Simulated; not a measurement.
## TlF: all-electron results

```yaml
crystal:
  lattice:
    - [4.45990, 0.00000, 0.00000]
    - [-2.22995, 3.86239, 0.00000]
    - [0.00000, 0.00000, 6.76911]
  atoms:
    - { symbol: Tl, position: [0.33333, 0.66667, 0.99319] }
    - { symbol: Tl, position: [0.66667, 0.33333, 0.49319] }
    - { symbol: F, position: [0.33333, 0.66667, 0.38281] }
    - { symbol: F, position: [0.66667, 0.33333, 0.88281] }
```

Atom numbers follow the list: Tl1, Tl2, F3, F4.

The conventional cell has a = 4.460 Å, b = 4.460 Å, c = 6.769 Å, α = 90.00°, β = 90.00°, γ = 120.00°. Around Tl (atom 1) lie 4 F at 2.64 to 2.68 Å. Around F (atom 3) lie 4 Tl at 2.64 to 2.68 Å.

The cell was built from the wurtzite type and relaxed in the same program, and has space group P6_3mc; it needn't be a known or the stable phase.

No spin–orbit coupling, which matters for the heavy atoms here.

All numbers are computed: DFT, PBE, all-electron LAPW, scalar-relativistic; DFT, PBE, PAW with the program's default frozen-core files, scalar-relativistic; DFT, PBE, all-electron PAW with datasets made for the crystal, scalar-relativistic.

For LAPW: a Γ-centred 10×10×6 k mesh, Fermi–Dirac smearing of 0.08 eV, basis error target 1 meV/atom, no spin polarisation. PAW takes a cutoff of 420 eV at this cell. The crystal-made all-electron datasets (AE datasets) take a cutoff of 240 eV at this cell. The runs share mesh, smearing and spin set-up. Values come from LAPW unless marked.

No spin–orbit coupling: at heavy atoms the gradients can be off by tens of per cent for that reason.

```yaml
Stress_xx_yy_zz_compression_positive: 0.04, 0.04, -0.04 GPa
Bader_charges_from_the_PAW_run: Tl1 +0.80, F3 -0.80 e
Band_gap: 3.38 eV
Smallest_direct_gap_on_the_path: 3.62 eV
Volume_per_atom: 196.7 bohr³
Pressure_at_this_cell: 0.01 GPa
```

Field gradients Vzz (crystal-made datasets): what does the calculation give?

Tl1 -0.09 (η = 0.00), F3 0.14 (η = 0.00) in 10²¹ V/m².

Löwdin charges (with 0.06 e of the cell spilling out of the atomic basis, so their sizes and signs hang on that basis): what does the calculation give?

Tl1 0.54, F3 -0.51 e.

Time and hardware: 3 timed runs behind this (inputs of 4 atoms) took 41 s to 3 min of wall time each, on one thread (processor not recorded). The program was a development build.
